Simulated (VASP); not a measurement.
B2C:

```
B C
1.0
     2.48301    0.00000    0.00000
    -1.24151    2.15035    0.00000
     0.00000    0.00000    8.56678
B C
4 2
Direct
  0.33333 0.66667 0.39450
  0.66667 0.33333 0.60550
  0.66667 0.33333 0.89450
  0.33333 0.66667 0.10550
  0.33333 0.66667 0.75000
  0.66667 0.33333 0.25000
```

The cell was built by a generator and needn't be a form met in nature.

```yaml
Program: VASP 6.6.1
Task: relaxation of cell and atoms
Functional: PBE
Potentials_or_basis: VASP PAW PBE potentials, release 64 (B, C)
Cutoff: 520 eV
k_mesh: 8 × 8 × 2
Occupations: gaussian, width 0.15 eV
Spin: no spin polarisation
```

At the start: pressure -29.8 GPa; volume 7.62 Å³/atom.

How do energy, volume and symmetry change on relaxing?

Over 16 steps the energy falls by 775.5 meV/atom and the volume is 7.15 Å³/atom (-6.2 %); space group P6_3/mmc (No. 194, to 0.05 Å).

The path:
```csv
step,energy change (eV),largest force (eV/Å),pressure (GPa),volume (Å³)
1,0.0000,1.8623,-29.79,45.74
2,-2.8050,2.6196,19.33,36.72
3,-3.0822,1.6283,53.65,33.69
4,-2.2872,6.3415,71.55,33.58
5,-3.4303,0.4110,56.52,33.69
6,-4.2463,0.4609,17.34,37.28
7,-4.3560,0.9418,-2.92,40.07
8,-4.3624,0.8593,0.35,39.55
9,-4.4019,0.3416,0.96,39.82
10,-4.4082,0.0230,1.50,39.98
11,-4.4492,0.0705,1.59,40.33
12,-4.5852,0.0260,1.83,41.36
13,-4.5889,1.0941,4.98,43.35
14,-4.6346,0.6354,3.19,42.48
15,-4.6128,0.7389,-3.15,43.57
16,-4.6529,0.0555,0.44,42.92
```

Final structure:
```
CELL_PARAMETERS angstrom
2.57349 0.00000 0.00000
-1.28674 2.22871 0.00000
0.00000 0.00000 7.48262
ATOMIC_POSITIONS crystal
B 0.33333 0.66667 0.36053
B 0.66667 0.33333 0.63947
B 0.66667 0.33333 0.86053
B 0.33333 0.66667 0.13947
C 0.33333 0.66667 0.75000
C 0.66667 0.33333 0.25000
```

Caveat: the k mesh is coarse (spacing up to 0.37 Å⁻¹), so the values aren't converged.

The PBE cell relaxation behind this (6 atoms in its input) took 58 s (wall time) on 2 MPI ranks of AMD EPYC 7R13 (Zen 3). Launch command: `mpirun -np 2 vasp_std > vasp.out`. The host was shared, so the time is rough.
